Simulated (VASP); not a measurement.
# Mo4Se9 in VASP: a series of runs, part 2 of 2

VASP 6.6.1. Earlier steps stand in the parts before.

### 4 Single point, PBE

INCAR reads:

```
PREC     = Accurate       # precision mode
ENCUT    = 520            # plane-wave cutoff, eV
EDIFF    = 1E-6           # SCF threshold, eV
ISMEAR   = -1             # smearing method
SIGMA    = 0.05           # smearing width, eV
LREAL    = F              # projectors in reciprocal space
LASPH    = T              # aspherical terms in the spheres
NELM     = 80             # most SCF steps
ALGO     = Fast           # electronic algorithm
ISIF     = 2              # what is computed and relaxed
LWAVE    = F              # write WAVECAR
LCHARG   = F              # write CHGCAR
GGA      = PE             # functional
NBANDS   = 67             # bands
```

KPOINTS reads:

```
regular mesh
0
Gamma
  2 2 1
```

POSCAR reads:

```
Mo4Se9
1.0
    6.6400000000      0.0000000000      0.0000000000
   -3.3200000000      5.7504090000      0.0000000000
    0.0000000000      0.0000000000     15.1500000000
Mo Se
4 9
Direct
    0.0135730669      0.0224578808      0.1668882508
    0.0039797612      0.5189848235      0.1654012541
    0.5144209242      0.0292391376      0.1665671287
    0.5126247807      0.5213363084      0.1676982838
    0.3468158633      0.1894720880      0.2781035644
    0.3463403461      0.1914562947      0.0561904290
    0.3354993551      0.6930661802      0.2748390099
    0.3448418084      0.6899836168      0.0588506271
    0.8464685701      0.1897901523      0.2770888449
    0.8458906049      0.1868164508      0.0555625083
    0.8462730352      0.6882611306      0.2772524092
    0.8436605330      0.6899933553      0.0560095050
    0.2335139145     -0.2823423516      0.4173700330
```

Potentials or basis: VASP PAW PBE potentials, release 64 (Mo_sv, Se).

The run is started by

```console
$ cat potpaw_PBE.64/Mo_sv/POTCAR potpaw_PBE.64/Se/POTCAR > POTCAR
$ mpirun -np 1 vasp_std > vasp.out
```

OUTCAR:

```text
PREC = Accurate
   ENCUT = 520
   EDIFF = 1E-6
   ISMEAR = -1
   LREAL = F
   LASPH = T
   NELM = 80
   ISIF = 2
   GGA = PE

 ion  position               nearest neighbor table
   1  0.014  0.022  0.167-   6 2.54  12 2.55   9 2.55  11 2.55  10 2.55   5 2.55   3 3.30   2 3.31
                             4 3.31   4 3.33   2 3.33   3 3.34
   2  0.004  0.519  0.165-  12 2.53   7 2.53  11 2.53  10 2.53   8 2.54   9 2.54   3 3.25   4 3.27
                             1 3.31   1 3.33   4 3.37   3 3.39
   3  0.514  0.029  0.167-   6 2.53   5 2.53   7 2.54   9 2.54  10 2.54   8 2.54   2 3.25   4 3.27
                             1 3.30   1 3.34   4 3.37   2 3.39
   4  0.513  0.521  0.168-  11 2.54   5 2.54   6 2.54   8 2.54  12 2.55   7 2.58   2 3.27   3 3.27
                             1 3.31   1 3.33   3 3.37   2 3.37
   5  0.347  0.189  0.278-   3 2.53   4 2.54   1 2.55
   6  0.346  0.191  0.056-   3 2.53   4 2.54   1 2.54
   7  0.335  0.693  0.275-  13 2.29   2 2.53   3 2.54   4 2.58
   8  0.345  0.690  0.059-   2 2.54   4 2.54   3 2.54
   9  0.846  0.190  0.277-   2 2.54   3 2.54   1 2.55
  10  0.846  0.187  0.056-   2 2.53   3 2.54   1 2.55
  11  0.846  0.688  0.277-   2 2.53   4 2.54   1 2.55
  12  0.844  0.690  0.056-   2 2.53   1 2.55   4 2.55
  13  0.234  0.718  0.417-   7 2.29

  LATTYP: Found a hexagonal cell.
 ALAT       =     6.6400000000
 C/A-ratio  =     2.2816265060

  Lattice vectors:

 A1 = (   6.6400000000,   0.0000000000,   0.0000000000)
 A2 = (  -3.3200000000,   5.7504090000,   0.0000000000)
 A3 = (   0.0000000000,   0.0000000000,  15.1500000000)

Analysis of symmetry for initial positions (statically):
=====================================================================
 Subroutine PRICEL returns:
 Original cell was already a primitive cell.

 Routine SETGRP: Setting up the symmetry group for a
 hexagonal supercell.

 Subroutine GETGRP returns: Found  1 space group operations
 (whereof  1 operations were pure point group operations)
 out of a pool of 24 trial point group operations.

The static configuration has the point symmetry C_1 .

Analysis of symmetry for dynamics (positions and initial velocities):
=====================================================================
 Subroutine PRICEL returns:
 Original cell was already a primitive cell.

 Routine SETGRP: Setting up the symmetry group for a
 hexagonal supercell.

 Subroutine GETGRP returns: Found  1 space group operations
 (whereof  1 operations were pure point group operations)
 out of a pool of 24 trial point group operations.

The dynamic configuration has the point symmetry C_1 .

 Subroutine INISYM returns: Found  1 space group operations
 (whereof  1 operations are pure point group operations),
 and found     1 'primitive' translations

----------------------------------------------------------------------------------------

                                     Primitive cell

  volume of cell :     578.4681

  direct lattice vectors                    reciprocal lattice vectors
     6.640000000  0.000000000  0.000000000     0.150602410  0.086950337  0.000000000
    -3.320000000  5.750409000  0.000000000     0.000000000  0.173900674  0.000000000
[... 72 lines left out ...]
   dimension x,y,z NGXF=   100 NGYF=  100 NGZF=  240
   ions per type =               4   9
   NGX,Y,Z   is equivalent  to a cutoff of  12.52, 12.52, 13.17 a.u.
   NGXF,Y,Z  is equivalent  to a cutoff of  25.04, 25.04, 26.34 a.u.
 SYSTEM =  unknown system
   PREC   = accura    normal or accurate (medium, high low for compatibility)
   ISTART =      0    job   : 0-new  1-cont  2-samecut
   ICHARG =      2    charge: 1-file 2-atom 10-const
   ISPIN  =      1    spin polarized calculation?
   LNONCOLLINEAR =      F non collinear calculations
   LSORBIT =      F    spin-orbit coupling
   LASPH  =      T    aspherical Exc in radial PAW
   ENCUT  =  520.0 eV  38.22 Ry    6.18 a.u.  12.35 12.35 28.17*2*pi/ulx,y,z
   NELM   =     80;   NELMIN=  2; NELMDL= -5     # of ELM steps
   EDIFF  = 0.1E-05   stopping-criterion for ELM
   LREAL  =      F    real-space projection
   EDIFFG = 0.1E-04   stopping-criterion for IOM
   NSW    =      0    number of steps for IOM
   IBRION =     -1    ionic relax: 0-MD 1-quasi-New 2-CG
   NFREE  =      0    steps in history (QN), initial steepest desc. (CG)
   ISIF   =      2    stress and relaxation
   ISYM   =      2    0-nonsym 1-usesym 2-fastsym
   POTIM  = 0.5000    time-step for ionic-motion
   TEBEG  =    0.0;   TEEND  =   0.0 temperature during run
   PSTRESS=    0.0 pullay stress
   NELECT =     110.0000    total number of electrons
   NUPDOWN=      -1.0000    fix difference up-down
   EMIN   =  10.00;   EMAX   =-10.00  energy-range for DOS
   EFERMI =   0.00;   METHOD = LEGACY
   ISMEAR =    -1;   SIGMA  =   0.05  broadening in eV -4-tet -1-fermi 0-gaus
   EFERMI_NEDOS =   21; number of points for ismear=-14 and -15
   IALGO  =     68    algorithm
   IMIX   =      4    mixing-type and parameters
     AMIX     =   0.40;   BMIX     =  1.00
     AMIX_MAG =   1.60;   BMIX_MAG =  1.00
  volume/ion in A,a.u.               =      44.50       300.28
  Fermi-wavevector in a.u.,A,eV,Ry     =   0.941411  1.779009 12.058225  0.886255
  Thomas-Fermi vector in A             =   2.068919
   LORBIT       =      0    0 simple, 1 ext, 2 COOP (PROOUT), +10 PAW based schemes
   GGA     = PE    functional components
   LHFCALC =     F    Hartree Fock is set to
   AEXX    =    0.0000 exact exchange contribution
   IVDW    =     0    specifies the selected vdW correction
   LEPSILON=     F    determine dielectric tensor
   LRPA    =     F    only Hartree local field effects (RPA)
 non-spin polarized calculation
 RMM-DIIS sequential band-by-band and
  energy-cutoff  :      520.00
  volume of cell :      578.47
 maximum number of plane-waves:     15621
 NGX is ok and might be reduce to    50
   NGX = 25   NGY = 25   NGZ = 57

 number of electron     110.0000002 magnetization

 Free energy of the ion-electron system (eV)
  ---------------------------------------------------
  ext. energy  EPLUGINS =         0.00000000
  ---------------------------------------------------
  free energy    TOTEN  =       -82.11498893 eV

  energy without entropy =      -82.11490609  energy(sigma->0) =      -82.11494751

 E-fermi :   0.2231     XC(G=0):  -5.6789

 val. band max:       -0.2249649051   @ k =   0.0000   0.0000   0.0000
 cond. band min:       0.6813349952   @ k =   0.5000   0.5000   0.0000
 fundamental gap:      0.9062999002
 Fermi energy:         0.2230715987

 k-point     1 :       0.0000    0.0000    0.0000
  band No.  band energies     occupation
      1     -61.2510      2.00000
      2     -61.2347      2.00000
      3     -61.2299      2.00000
      4     -61.2002      2.00000
      5     -35.5040      2.00000
      6     -35.4779      2.00000
[... 269 lines left out ...]
     66       2.2423      0.00000
     67       2.3131      0.00000

------------------------ aborting loop because EDIFF is reached ----------------------------------------

  FORCE on cell =-STRESS in cart. coord.  units (eV):
  Direction    XX          YY          ZZ          XY          YZ          ZX
  --------------------------------------------------------------------------------------
  -------------------------------------------------------------------------------------
  Total        0.6510354      0.8418337      0.3917408      0.1214892     -0.1625358      2.0438845
  in kB        1.8031662      2.3316182      1.0850006      0.3364874     -0.4501737      5.6609260
  external PRESSURE =       1.7399283 kB  Pullay stress =       0.0000000 kB

 VOLUME and BASIS-vectors are now :
 -----------------------------------------------------------------------------
  energy-cutoff  :      520.00
  volume of cell :      578.47
      direct lattice vectors                 reciprocal lattice vectors
     6.640000000  0.000000000  0.000000000     0.150602410  0.086950337  0.000000000
    -3.320000000  5.750409000  0.000000000     0.000000000  0.173900674  0.000000000
     0.000000000  0.000000000 15.150000000     0.000000000  0.000000000  0.066006601

 POSITION                                       TOTAL-FORCE (eV/Angst)
 -----------------------------------------------------------------------------------
      0.01556      0.12914      2.52836        -0.040982     -0.010021      0.024362
     -1.69660      2.98437      2.50583        -0.076928      0.007560      0.013221
      3.31868      0.16814      2.52349        -0.037078      0.030567      0.032922
      1.67299      2.99790      2.54063        -0.026355     -0.001867      0.043376
      1.67381      1.08954      4.21327        -0.041447     -0.002903      0.039286
      1.66406      1.10095      0.85128        -0.036592      0.004939     -0.032089
     -0.07326      3.98541      4.16381        -0.062755      0.002746     -0.038909
     -0.00100      3.96769      0.89159        -0.027830      0.007482     -0.017631
      4.99045      1.09137      4.19790        -0.034471      0.010902      0.006007
      4.99648      1.07427      0.84177        -0.031819     -0.000480     -0.056274
      3.33423      3.95778      4.20037        -0.073706     -0.017455      0.024297
      3.31113      3.96774      0.84854        -0.068667      0.002193     -0.064642
     -0.83209      4.12683      6.32316         0.558629     -0.033663      0.026075
 -----------------------------------------------------------------------------------
    total drift:                                0.000842      0.000329     -0.000596

  FREE ENERGIE OF THE ION-ELECTRON SYSTEM (eV)
  ---------------------------------------------------
  free  energy   TOTEN  =       -82.1149889263 eV

  energy  without entropy=      -82.1149060857  energy(sigma->0) =      -82.11494751
```

It took 6.5 min on 1 thread of Intel Xeon Platinum 8559C (Emerald Rapids), shared host; peak memory 0.66 GiB.

Results:

```yaml
Free_energy: -82.1150 eV
Largest_force: 0.560 eV/Å
Band_gap_on_the_k_mesh: 0.91 eV, indirect (least direct gap 1.02 eV)
```

Forces in eV/Å, atoms in the order of the input:
```
Mo  -0.041 -0.010  0.024
Mo  -0.077  0.008  0.013
Mo  -0.037  0.031  0.033
Mo  -0.026 -0.002  0.043
Se  -0.041 -0.003  0.039
Se  -0.037  0.005 -0.032
Se  -0.063  0.003 -0.039
Se  -0.028  0.007 -0.018
Se  -0.034  0.011  0.006
Se  -0.032  0.000 -0.056
Se  -0.074 -0.017  0.024
Se  -0.069  0.002 -0.065
Se   0.559 -0.034  0.026
```

Caveat: the k mesh is coarse (spacing up to 0.55 Å⁻¹), so the values aren't converged.

### 5 Single point, PBE

INCAR reads:

```
PREC = Accurate ; ENCUT = 520
EDIFF = 1E-7 ; ISMEAR = -1
SIGMA = 0.05 ; LREAL = False
LASPH = True ; NELM = 60
ALGO = Fast ; ISIF = 2
LWAVE = False ; LCHARG = False
GGA = PE ; NBANDS = 67
```

KPOINTS is that of step 4.

POSCAR reads:

```
Mo4Se9
1.0
    6.6400000000      0.0000000000      0.0000000000
   -3.3200000000      5.7504090000      0.0000000000
    0.0000000000      0.0000000000     15.1500000000
Mo Se
4 9
Direct
    0.0121784530      0.0247415445      0.1671576238
    0.0049461518      0.5213754361      0.1663440264
    0.5159273767      0.0325110788      0.1662476568
    0.5156584014      0.5214189112      0.1663244224
    0.3464414012      0.1921318988      0.2777663366
    0.3438029314      0.1909820675      0.0556119472
    0.3456294140      0.6921479846      0.2720016502
    0.3454783111      0.6919539115      0.0589287129
    0.8452065668      0.1919468685      0.2777502310
    0.8465685409      0.1908542505      0.0556518152
    0.8448626697      0.6904141949      0.2778188119
    0.8462090180      0.6931632167      0.0556510231
    0.3459938029     -0.3051259484      0.4205675248
```

The run is started by

```console
$ cat potpaw_PBE.64/Mo_sv/POTCAR potpaw_PBE.64/Se/POTCAR > POTCAR
$ mpirun -np 1 vasp_std > vasp.out
```

Wall time 7.2 min (1 thread of Intel Xeon Platinum 8559C (Emerald Rapids), shared host); peak memory 0.66 GiB.

Results (log left out):

```
Free energy            : -82.3241 eV
Largest force          : 0.046 eV/Å
Band gap on the k mesh : 1.34 eV, indirect (least direct gap 1.36 eV)
```

Forces in eV/Å, atoms in the order of the input:
```
Mo  -0.004  0.008  0.003
Mo   0.007  0.004 -0.007
Mo   0.002 -0.009  0.005
Mo  -0.004  0.010  0.000
Se  -0.002 -0.004  0.035
Se   0.000 -0.003 -0.028
Se  -0.002 -0.002 -0.027
Se   0.005 -0.008 -0.033
Se  -0.007  0.002  0.035
Se  -0.001  0.000 -0.031
Se   0.000  0.011  0.032
Se   0.001  0.000 -0.028
Se   0.004 -0.009  0.045
```

Levels at points of the mesh, in eV from the valence-band top:
```
           k point  band 51  band 52  band 53  band 54  band 55  band 56  band 57  band 58  band 59  band 60
(0.00, 0.00, 0.00)    -0.78    -0.63    -0.36     0.00     0.00     1.74     1.84     1.84     2.12     2.29
(0.50, 0.00, 0.00)    -0.82    -0.67    -0.52    -0.09    -0.02     1.34     1.77     1.77     1.91     2.10
(0.00, 0.50, 0.00)    -0.82    -0.67    -0.52    -0.09    -0.02     1.35     1.76     1.77     1.91     2.11
(0.50, 0.50, 0.00)    -0.82    -0.67    -0.52    -0.09    -0.01     1.34     1.77     1.78     1.91     2.10
```

Caveat: the k mesh is coarse (spacing up to 0.55 Å⁻¹), so the values aren't converged.
